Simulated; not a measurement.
Computed with DFT PBE, scalar-relativistic, plane waves, PAW. Cutoff 420 eV, Γ-centred meshes of about 0.25 Å⁻¹ or finer for metals and 0.3 Å⁻¹ for insulators (2π included), Gaussian smearing. These runs have no spin polarisation.

This relaxed Ti₅Si₂S cell comes from a structure search over trial cells.

```cif
data_structure
_symmetry_space_group_name_H-M 'P 1'
_symmetry_Int_Tables_number 1
_cell_length_a 4.4094
_cell_length_b 4.4094
_cell_length_c 6.2426
_cell_angle_alpha 90.000
_cell_angle_beta 90.000
_cell_angle_gamma 90.000
_cell_volume 121.38
loop_
_atom_site_label
_atom_site_type_symbol
_atom_site_fract_x
_atom_site_fract_y
_atom_site_fract_z
_atom_site_occupancy
Ti1 Ti 0.00000 0.50000 0.27743 1
Ti2 Ti 0.50000 0.00000 0.72257 1
Ti3 Ti 0.50000 0.00000 0.27743 1
Ti4 Ti 0.00000 0.50000 0.72257 1
Ti5 Ti 0.50000 0.50000 0.00000 1
Si1 Si 0.00000 0.00000 0.00000 1
Si2 Si 0.50000 0.50000 0.50000 1
S1 S 0.00000 0.00000 0.50000 1
```

Question: Does it survive phonon and random-displacement tests?

Answer: As far as tested, yes. The phonons on a 2×2×1 q mesh of the computed 8-atom cell show no imaginary mode. (Phonon run: 8×8×6 k mesh, Gaussian smearing of 0.10 eV.) After random moves of the atoms it relaxes back. The optical modes at Γ run from 71 to 375 cm⁻¹. Ti on a site of symmetry 2mm has 2 S at 2.61 Å, 2 Si at 2.61 Å, 3 Ti at 2.78–2.80 Å and 2 Si at 2.80 Å; Ti on a site of symmetry 4/mmm has 8 Ti at 2.80 Å and 6 Si at 3.12 Å; around Si on its first site lie 8 Ti at 2.80 Å, 4 Ti at 3.12 Å and 2 S at 3.12 Å; S is surrounded by 8 Ti at 2.61 Å and 6 Si at 3.12 Å; 1 more site not described.

Phonons of metals hang on the k mesh and the smearing.

Wall-clock times, where recorded: PBE cell relaxation (8 atoms), 3 min on one thread; PBE phonon run, 26 min on 3 threads. They ran on Arm Neoverse N1. Launch command of the longer: `dft run input.yaml --threads 3 --pin off --max-ram 7680MiB --backend cpu --events-out ev --progress --plain --runs-dir out`. The times give a sense of scale, and aren't a controlled comparison. The hosts were shared, and the program was a development build.
